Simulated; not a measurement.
# TiO2 (Anatase, I4_1/amd): modes against biaxial strain in the (001) plane, that of a and b, part 2 of 4

Wanted: the shifts of the zone-centre modes of TiO2 (Anatase, I4_1/amd) with strain.

DFT PBEsol, scalar-relativistic, plane waves, PAW; PAW set soft_1.

So far. Step 3 (Tight relaxation): The largest force component left is 0.0087 meV/Å and the pressure is 0.000 GPa, within the tolerances set. The cell now holds 11.32 Å³/atom.

## Step 4: Zone-centre response at rest

The modes at rest are the reference of the series, and the response to a field gives the dielectric tensor and the Born charges.

input.yaml

```yaml
crystal:
  lattice:
    - [-1.8848597827, 1.8848597827, 4.7778131732]
    - [1.8848597827, -1.8848597827, 4.7778131732]
    - [1.8848597827, 1.8848597827, -4.7778131732]
  atoms:
    - { symbol: O, position: [0.2074676804, 0.2074676804, 0.0] }
    - { symbol: O, position: [0.9574676804, 0.4574676804, 0.5] }
    - { symbol: O, position: [0.5425323196, 0.0425323196, 0.5] }
    - { symbol: O, position: [0.7925323196, 0.7925323196, 0.0] }
    - { symbol: Ti, position: [0.0, 0.0, 0.0] }
    - { symbol: Ti, position: [0.75, 0.25, 0.5] }
kpoints:
  mp_grid: { grid: [12, 12, 12] }
hamiltonian:
  xc: pbesol
  pseudopotentials: { kind: paw, paw: { folder: soft_1 }, xc_functional: pbe }
scf:
  occupations: { method: fixed }
output:
  eigenvalues: true
phonons:
  method: dfpt
  dielectric: true
  rigid_motions: translations
```

The run is started by

```console
dft run input.yaml --threads 4 --pin off --max-ram 16384MiB --backend cpu --events-out ev --progress --plain --runs-dir out
```

Numbers of over 12 decimals in the logs are rounded to 6 here.

Output:

```text
[...]
Crystal: 6 atoms, lattice volume = 67.896 Å³
Basis set: ecut = 420 eV, 1315 PW (Γ), exchange–correlation on 80×80×80 points (8 copies of the dense FFT grid, shifted against one another)
Bands: 30, of which v1, the nominal top of the filled ones, is band 24 counted from 1 (23 counted from 0)
Symmetry: 16 space group operations
k-points: 868 of 1728 (irreducible under 1 space group operation, time reversal used)
[...]
SCF iter   1: F=—  HF=-7200.092981 eV  |F-HF|=—  |Δ(HF+E_count)|=         —  Δρ=5.44e-2  dr2=2.17e0  ethr=3.10e-3  ⟨swp⟩=3.6  Hψ=84261  notcnv=0  defer=1514
[...]
SCF iter  10: F=-7199.752615 eV  HF=-7199.752615 eV  |F-HF|=1.82e-12  |Δ(HF+E_count)|=   1.65e-9  Δρ=3.00e-7  dr2=2.76e-11  ethr=1.00e-12  ⟨swp⟩=12.1  Hψ=152856  notcnv=0
SCF 1 converged in 10 iterations: F = -7199.752615 eV  dr2 = 2.76e-11
[...]
NSCF: frozen V_eff on 3 k-points
DFPT response loops at Γ: preconditioner auto → Resta (q_TF=auto, 2.575 Å⁻¹)  ε∞=5.3 (no band partly filled); β = 1.00, the filter's whole step (`scf.mixing.beta` (0.50) is not read by the response loops at its default; to damp them type it under 1.00, their step now; it binds the ground state too); Broyden in place of MSR1
── the response to a field inside a basis, on 12×12×12 k-points: an SCF that follows is theirs, and a resumed run solves both again ──
Bands: 25, of which v1, the nominal top of the filled ones, is band 24 counted from 1 (23 counted from 0)
k-points: 159 of 1728
[...]
Eigensolver: Dense (159 Hₖ)
SCF iter   1: F=—  HF=-7199.735595 eV  |F-HF|=—  |Δ(HF+E_count)|=         —  Δρ=2.69e-4  dr2=1.13e-5  ethr=1.00e-1
[...]
SCF iter   4: F=-7199.735600 eV  HF=-7199.735600 eV  |F-HF|=4.47e-8  |Δ(HF+E_count)|=   1.94e-6  Δρ=1.36e-5  dr2=5.75e-8  ethr=1.97e-8
SCF 1 converged in 4 iterations: F = -7199.735600 eV  dr2 = 5.75e-8
[...]
SCF converged after 10 iterations
Free energy (F): -7199.752615 eV
[...]
Internal energy: -7199.752615 eV  (E = F + TS)
E sigma→0 (E₀):  -7199.752615 eV
Fermi energy:    7.181370 eV
[...]
--- Band table (eV; the first three rows and the last of 868) ---
  k-point 0: bands = [... 20 lower, 6.4120, 6.4120, 6.7145, 6.7145, 9.2967, 10.0452, 11.2478, 11.2478, ... 2 higher]
  k-point 1: bands = [... 20 lower, 6.2668, 6.3556, 6.4224, 6.8141, 9.6198, 10.0941, 10.9224, 11.0964, ... 2 higher]
  k-point 2: bands = [... 20 lower, 5.8385, 5.9917, 6.5261, 6.9390, 10.1434, 10.2717, 10.4794, 10.9218, ... 2 higher]
  k-point 867: bands = [... 20 lower, 5.9172, 5.9172, 7.0751, 7.0751, 9.6575, 9.6575, 11.0016, 11.0016, ... 2 higher]
--- Phonons (Γ-DFPT): 5 representative perturbations + reference, on 868 of 1728 k-points (Σ response iterations 18) ---
  k mesh reduced under 1 symmetry operation, with k and −k counted as one. Each operation leaves every solved perturbation unchanged. A smaller set is not considered because the run solves the response to a homogeneous field
  ASR residual: 1.090e-4 → 0.000e0 eV/Å²; symmetrization residual: 2.786e-5 eV/Å²
  ASR residual per site (eV/Å²): 1.09e-4 1.09e-4 1.09e-4 1.09e-4 8.23e-5 8.23e-5
  Γ frequencies (cm⁻¹): 0.00 0.00 0.00 133.87 133.87 168.30 168.30 227.80 227.80 329.24 372.99 418.42 418.42 490.02 512.43 538.03 619.05 619.05
  ε∞ (high-frequency dielectric tensor):
        6.852343     0.000000     0.000000
        0.000000     6.852343    -0.000000
        0.000000    -0.000000     6.278798
  ε⁰ (static dielectric tensor: ions relaxed, cell fixed):
       61.271776     0.000000    -0.000000
        0.000000    61.271776     0.000000
       -0.000000     0.000000    29.170032
  ε⁰ − ε∞ (ionic part):
       54.419433     0.000000    -0.000000
        0.000000    54.419433     0.000000
       -0.000000     0.000000    22.891233
  softest optical mode at Γ: 133.87 cm⁻¹; the repairs (sum rule, projections) moved no ω² at Γ by more than (3.22 cm⁻¹)²
  Born effective charges Z* (e; rows j = field, columns β = displacement):
    site 0:
        -1.11182   -0.00000    0.00000
         0.00000   -5.43487    0.00000
         0.00000    0.00000   -2.86497
    site 1:
        -5.43487   -0.00000    0.00000
         0.00000   -1.11182    0.00000
         0.00000   -0.00000   -2.86497
    site 2:
        -1.11182   -0.00000    0.00000
        -0.00000   -5.43487   -0.00000
        -0.00000    0.00000   -2.86497
    site 3:
        -5.43487    0.00000   -0.00000
         0.00000   -1.11182    0.00000
        -0.00000    0.00000   -2.86497
    site 4:
         6.54668    0.00000   -0.00000
        -0.00000    6.54668    0.00000
         0.00000    0.00000    5.72994
    site 5:
         6.54668    0.00000    0.00000
        -0.00000    6.54668   -0.00000
         0.00000    0.00000    5.72994
  Z* charge neutrality: 4.985e-3 e pre-enforcement
  solved inside a basis spanned on kpoints, on 12×12×12 k-points, its susceptibility summed on 12×12×16: ε∞ is read to err by 2.1e-2, Z* by 2.2e-2 e (field_mesh: kpoints solves on kpoints); Z* is corrected for what the basis lacks
  optical modes at Γ without the LO–TO term, one row a degenerate level:
      ω (cm⁻¹)  modes    IR ((D/Å)²/amu)
        133.87      2             0.0000
        168.30      2             0.0000
        227.80      2           145.9468
        329.24      1            78.9931
        372.99      1             0.0000
        418.42      2           114.1872
        490.02      1             0.0000
        512.43      1             0.0000
        538.03      1             0.0000
        619.05      2             0.0000
  optical modes at Γ + LO–TO along q̂ = [1.0000, 0.0000, 0.0000]:
      ω (cm⁻¹)  modes    IR ((D/Å)²/amu)
        133.87      2             0.0000
        168.30      2             0.0000
        227.80      1            72.9734
[...]
optical modes at Γ + LO–TO along q̂ = [0.0000, 1.0000, 0.0000]:
      ω (cm⁻¹)  modes    IR ((D/Å)²/amu)
[...]
619.05      2             0.0000
        841.78      1           128.6742
  optical modes at Γ + LO–TO along q̂ = [0.0000, 0.0000, 1.0000]:
      ω (cm⁻¹)  modes    IR ((D/Å)²/amu)
        133.87      2             0.0000
        168.30      2             0.0000
        227.80      2           145.9468
        372.99      1             0.0000
        418.42      2           114.1872
        490.02      1             0.0000
        512.43      1             0.0000
        538.03      1             0.0000
        619.05      2             0.0000
        709.65      1            78.9931
```

Run time: 11 min. Hardware: 4 threads of Arm Neoverse V1, shared host; peak memory 7.3 GiB.

The column dr2 measures how far the density is from self-consistency, as an energy; F and HF (Harris–Foulkes) agree once it is small.

This step gave:

| Property | Result |
| --- | --- |
| sum-rule residual before enforcement | 1.09e-4 eV/Å² |
| miss of the charge sum rule | 0.004985 e |
| estimated error of the dielectric tensor | 0.02085 |
| estimated error of the Born charges | 0.02167 e |
| point group | 4/mmm |
| highest optical mode at the zone centre (no LO-TO term) | 619.0 cm⁻¹ |
| lowest optical zone-centre mode | 133.9 cm⁻¹ |
| mean high-frequency dielectric constant | 6.661 |
| largest Born charge (third of the trace) | 6.274 e |
| mean static dielectric constant | 50.57 |
| top of the zone-centre spectrum with the field | 841.8 cm⁻¹ |

Without the LO-TO term. Patterns of degenerate modes are one choice out of their space. The modes at Γ (shares of kinetic energy by element, %):

| mode | frequency (cm⁻¹) | symmetry | O % | Ti % |
| --- | --- | --- | --- | --- |
| 1 | 0.0 | acoustic | 40 | 60 |
| 2 | 0.0 | acoustic | 40 | 60 |
| 3 | 0.0 | acoustic | 40 | 60 |
| 4 | 133.9 | Eg | 1 | 99 |
| 5 | 133.9 | Eg | 1 | 99 |
| 6 | 168.3 | Eg | 100 | 0 |
| 7 | 168.3 | Eg | 100 | 0 |
| 8 | 227.8 | Eu | 62 | 38 |
| 9 | 227.8 | Eu | 62 | 38 |
| 10 | 329.2 | A2u | 60 | 40 |
| 11 | 373.0 | B1g | 0 | 100 |
| 12 | 418.4 | Eu | 98 | 2 |
| 13 | 418.4 | Eu | 98 | 2 |
| 14 | 490.0 | B1g | 100 | 0 |
| 15 | 512.4 | A1g | 100 | 0 |
| 16 | 538.0 | B2u | 100 | 0 |
| 17 | 619.0 | Eg | 100 | 0 |
| 18 | 619.0 | Eg | 100 | 0 |

Displacements in mode 5 (133.9 cm⁻¹), the largest set to 1:
```
O1   0.12  0.00  0.00
O2   0.08  0.00  0.00
O3  -0.12  0.00  0.00
O4  -0.08  0.00  0.00
Ti5  1.00  0.00  0.00
Ti6 -1.00  0.00  0.00
```

Displacements in mode 11 (373.0 cm⁻¹), the largest set to 1:
```
O1   0.00  0.00  0.09
O2   0.00  0.00 -0.09
O3   0.00  0.00 -0.09
O4   0.00  0.00  0.09
Ti5  0.00  0.00 -1.00
Ti6  0.00  0.00  1.00
```

Optical modes at the zone centre, without and with the macroscopic field of the longitudinal modes; each column is sorted by frequency, so a row need not hold one and the same mode. Modes with and without the field, by row:

| rank among optical modes | no field (cm⁻¹) | q along (1, 0, 0) (cm⁻¹) | q along (0, 0, 1) (cm⁻¹) |
| --- | --- | --- | --- |
| 1 | 133.9 | 133.9 | 133.9 |
| 2 | 133.9 | 133.9 | 133.9 |
| 3 | 168.3 | 168.3 | 168.3 |
| 4 | 168.3 | 168.3 | 168.3 |
| 5 | 227.8 | 227.8 | 227.8 |
| 6 | 227.8 | 329.2 | 227.8 |
| 7 | 329.2 | 338.6 | 373 |
| 8 | 373 | 373 | 418.4 |
| 9 | 418.4 | 418.4 | 418.4 |
| 10 | 418.4 | 490 | 490 |
| 11 | 490 | 512.4 | 512.4 |
| 12 | 512.4 | 538 | 538 |
| 13 | 538 | 619 | 619 |
| 14 | 619 | 619 | 619 |
| 15 | 619 | 841.8 | 709.6 |

Born charge (rows field, columns displacement) (e), principal values of the symmetric part by kind of site:

| atom | atoms with these values | low | middle | high | mean |
| --- | --- | --- | --- | --- | --- |
| O1 | 4 | -5.43 | -2.87 | -1.11 | -3.14 |
| Ti5 | 2 | 5.73 | 6.55 | 6.55 | 6.27 |

In full for O1:

```
-1.11  0.00  0.00
 0.00 -5.43  0.00
 0.00  0.00 -2.87
```

High-frequency dielectric tensor:

```
6.85 0.00 0.00
0.00 6.85 0.00
0.00 0.00 6.28
```

Static dielectric tensor (ions relaxed, fixed cell):

```
61.27  0.00  0.00
 0.00 61.27  0.00
 0.00  0.00 29.17
```

Transverse modes. Lines of the infrared spectrum (strongest = 100):

| position (cm⁻¹) | label | relative intensity |
| --- | --- | --- |
| 134 | Eg | 0.0 |
| 168 | Eg | 0.0 |
| 228 | Eu | 100 |
| 329 | A2u | 54 |
| 373 | B1g | 0.0 |
| 418 | Eu | 78 |
| 490 | B1g | 0.0 |
| 512 | A1g | 0.0 |
| 538 | B2u | 0.0 |
| 619 | Eg | 0.0 |

Before it was imposed, the acoustic sum rule was missed by 1.1e-4 eV/Å² and the charge sum rule by 0.0050 e. Small misses are needed for a sound result but don't prove that mesh and cutoff are converged. The lowest optical mode is real, 134 cm⁻¹.

## Step 5: A member of the series: biaxial strain of +4 % in the (001) plane, that of a and b

The cell takes a biaxial strain of +4 % in the (001) plane, that of a and b. The strained lengths are held, while the rest of the cell and the atoms relax.

input.yaml

```yaml
crystal:
  lattice:
    - [-1.9602541739, 1.9602541739, 4.5902918534]
    - [1.9602541739, -1.9602541739, 4.5902918534]
    - [1.9602541739, 1.9602541739, -4.5902918534]
  atoms:
    - { symbol: O, position: [0.2125750769, 0.2125750769, 0.0] }
    - { symbol: O, position: [0.9625750769, 0.4625750769, 0.5] }
    - { symbol: O, position: [0.5374249231, 0.0374249231, 0.5] }
    - { symbol: O, position: [0.7874249231, 0.7874249231, 0.0] }
    - { symbol: Ti, position: [0.0, 0.0, 0.0] }
    - { symbol: Ti, position: [0.75, 0.25, 0.5] }
  conventional_axes: [[0, 1, 1], [1, 0, 1], [1, 1, 0]]
kpoints:
  mp_grid: { grid: [12, 12, 12] }
hamiltonian:
  xc: pbesol
  pseudopotentials: { kind: paw, paw: { folder: soft_1 }, xc_functional: pbe }
scf:
  occupations: { method: fixed }
output:
  forces: true
  stress: true
  eigenvalues: true
relax:
  adjacent_minimum: "off"
  f_tol: 0.001
  max_steps: 60
  cell: { stress_tol: 0.01, fix: [a, b, gamma] }
```

Output:

```text
[...]
Crystal: 6 atoms, lattice volume = 70.555 Å³
Basis set: ecut = 420 eV, 1387 PW (Γ), exchange–correlation on 72×72×72 points (8 copies of the dense FFT grid, shifted against one another)
Bands: 30, of which v1, the nominal top of the filled ones, is band 24 counted from 1 (23 counted from 0)
Symmetry: 16 space group operations
[...]
k-points: 163 of 1728
[...]
cell:  # Å, volume = 69.8189 Å³
    - [-1.9602541739, 1.9602541739, 4.542431]
    - [1.9602541739, -1.9602541739, 4.542431]
    - [1.9602541739, 1.9602541739, -4.542431]
  atoms:
    - { symbol: O, position: [0.213820, 0.213820, 0] }
    - { symbol: O, position: [0.963820, 0.463820, 0.500000] }
    - { symbol: O, position: [0.536180, 0.036180, 0.500000] }
    - { symbol: O, position: [0.786180, 0.786180, 0] }
    - { symbol: Ti, position: [0, 0, 0] }
    - { symbol: Ti, position: [0.75, 0.250000, 0.5] }
[key lines of the parts left out:]
SCF converged after 7 iterations
Free energy (F): -7199.557315 eV
Fermi energy:    6.795491 eV
P = ⅓ Tr σ = -7.7578 GPa (-77.578 kbar)
```

The job ended after 39 s (4 threads; peak memory 0.59 GiB).

Step by step:

| step | energy less that of the first step (eV) | largest force component (eV/Å) | pressure (GPa) | volume (Å³) |
| --- | --- | --- | --- | --- |
| 1 | 0.0000 | 0.0366 | -9.22 | 70.55 |
| 2 | -0.0050 | 0.0287 | -8.40 | 70.12 |
| 3 | -0.0065 | 0.0012 | -7.74 | 69.84 |
| 4 | -0.0065 | 0.0000 | -7.76 | 69.85 |
| 5* | -0.0048 | 0.0003 | -7.81 | 69.85 |
| 6 | -0.0049 | 0.0001 | -7.76 | 69.82 |
| 7* | -0.0049 | 0.0001 | -7.76 | 69.82 |

Relaxation steps marked * repeat the geometry before them on a plane-wave basis chosen anew for their cell, so energy and pressure can jump there.

The run keeps the 16 symmetry operations that it works with, so distortions that break them were not tested.

| conventional cell, symmetrised | before | after | change |
| --- | --- | --- | --- |
| a (Å) | 3.921 | 3.921 | -0.0 % |
| b (Å) | 3.921 | 3.921 | -0.0 % |
| c (Å) | 9.181 | 9.085 | -1.0 % |
| volume (Å³/atom) | 11.76 | 11.64 | -1.0 % |

The atoms that moved most (Å, as changes of fractional coordinates times the final cell):

| atom | dx | dy | dz | length |
| --- | --- | --- | --- | --- |
| O2 | 0.000 | 0.000 | 0.011 | 0.011 |
| O3 | 0.000 | 0.000 | -0.011 | 0.011 |
| O1 | 0.000 | 0.000 | 0.011 | 0.011 |
| O4 | 0.000 | 0.000 | -0.011 | 0.011 |

This step gave:

* pressure: -7.758 GPa
* gap on the k-mesh: 1.824 eV
* volume per atom: 11.64 Å³

The largest force component left is 0.12 meV/Å.

[end of part 2 of 4]

[Logs are printed without paths, hosts, clocks, repeated set-up lines and the standing remarks that a program may print on its own settings, such as how far it seeks lower states.]

[Hosts, paths, dates, database ids (printed as entryN), source tags and the programs' standing remarks are cut or masked in the printed files.]
